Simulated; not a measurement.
Crystal: CuO.

```
Cu O
1.0
     3.28802    0.00000    0.00000
    -1.64401    2.84751    0.00000
     0.00000    0.00000    5.38502
Cu O
2 2
Direct
  0.66667 0.33333 0.00000
  0.33333 0.66667 0.50000
  0.66667 0.33333 0.62520
  0.33333 0.66667 0.12520
```

Measurements of this composition are mostly on another form, of space group No. 15.

Program: an electronic-structure code. Alike in all runs: potentials or basis built-in PAW; no spin polarisation; cell as given; smearing fermi-dirac 0.05 eV. Hardware: 2 threads of Arm Neoverse V2, with other jobs on the host.

Question: Order these runs on this cell by their wall time, lowest first.
A. task single point; level PBE; k mesh 9 × 9 × 5; cutoff (eV) 300; mesh quality not flagged
B. task single point; level PBE; k mesh 3 × 3 × 2; cutoff (eV) 420; mesh quality coarse
C. task band structure; level r2SCAN+U; U Cu d U = 5.3 eV; k mesh 9 × 9 × 5; cutoff (eV) 500; points for each segment of the path 14; hubbard projectors ortho-atomic (the default); double counting fll (the default); mesh quality not flagged
D. task band structure; level PBEsol+U; U Cu d U = 4.5 eV; k mesh 9 × 9 × 5; cutoff (eV) 420; points for each segment of the path 14; hubbard projectors ortho-atomic (the default); double counting fll (the default); mesh quality not flagged
E. task single point; level PBE; k mesh 13 × 13 × 7; cutoff (eV) 420; mesh quality not flagged

Answer: B (0.53 s), A (1.5 s), E (3.9 s), D (8 s), C (16 s).

Caveats: some runs use coarse meshes; the run has no spin polarisation; U without spin polarisation on a metal has little footing (some runs); the cutoff lies under the one recommended for these potentials (some runs).
